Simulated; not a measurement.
## What a trial cell of Co2Si relaxes into

Theory: DFT PBE, scalar-relativistic, plane waves, PAW. Cutoff 420 eV, Gaussian smearing, Γ-centred meshes. Cell and atoms relax first on a coarse mesh, the cell is then made exact in the group found at 0.06 to 0.08 Å, and last on a converged mesh; the steps can't lower the symmetry of their start. Collinear spin, starting moments Co 3.0 (×4) μB; the moments died out early, so the last step has no spin.

This trial cell of Co2Si was written down by chemical analogy (P6_3/mmc, No. 194). Its size is a guess.

```
CELL_PARAMETERS angstrom
3.95000 0.00000 0.00000
-1.97500 3.42080 0.00000
0.00000 0.00000 5.05000
ATOMIC_POSITIONS crystal
Co 0.00000 0.00000 0.50000
Co 0.00000 0.00000 0.00000
Co 0.33333 0.66667 0.75000
Co 0.66667 0.33333 0.25000
Si 0.66667 0.33333 0.75000
Si 0.33333 0.66667 0.25000
```

Energies over the elements count from the elements' standard structures at the same level, with no fitted energy shifts.

**Question.** Which structure results?

**Answer.** The symmetry stays P6_3/mmc (No. 194). The end has the Ni2In type. The volume per atom shrinks by 6.1 %, from 11.4 to 10.7 Å³. The shortest distance goes from 2.28 Å (Co–Si) to 2.24 Å (Co–Si). Conventional cell: a = 3.888 Å, c = 4.894 Å. Around Co on a site of symmetry -3m lie 8 Co at 2.45–2.56 Å and 6 Si at 2.56 Å; Co on a site of symmetry -6m2 is surrounded by 3 Si at 2.24 Å, 2 Si at 2.45 Å and 6 Co at 2.56 Å; around Si lie 3 Co at 2.24 Å and 8 Co at 2.45–2.56 Å.

```
Co Si
1.0
     3.88823    0.00000    0.00000
    -1.94412    3.36731    0.00000
     0.00000    0.00000    4.89365
Co Si
4 2
Direct
  0.00000 0.00000 0.50000
  0.00000 0.00000 0.00000
  0.33333 0.66667 0.75000
  0.66667 0.33333 0.25000
  0.66667 0.33333 0.75000
  0.33333 0.66667 0.25000
```

**Question.** How does it come out in energy, and is it a metal?

**Answer.** The energy over the elements is −0.37 eV/atom and the gap on the 12×12×6 mesh of the 6-atom cell is 0 eV (a metal).

The last run used Gaussian smearing of 0.10 eV. Trial moments died out on the coarse mesh, so the last step has no spin; another magnetic start might hold. A structure relaxed within its symmetry needn't be a true minimum. Another cell of the same search, in Pnma, lies 77 meV/atom lower, so this cell isn't the stable form at this level.

Time and hardware: 3 of the runs behind this (PBE cell relaxation; inputs of 6 to 12 atoms) needed 43 s to 3.9 min of wall time each, on 1 to 4 threads of Arm Neoverse V2. Launch command of the longest: `dft run input.yaml --threads 4 --pin off --max-ram 10240MiB --backend cpu --events-out ev --progress --plain --runs-dir out`. The hosts were shared, and the program was a development build.
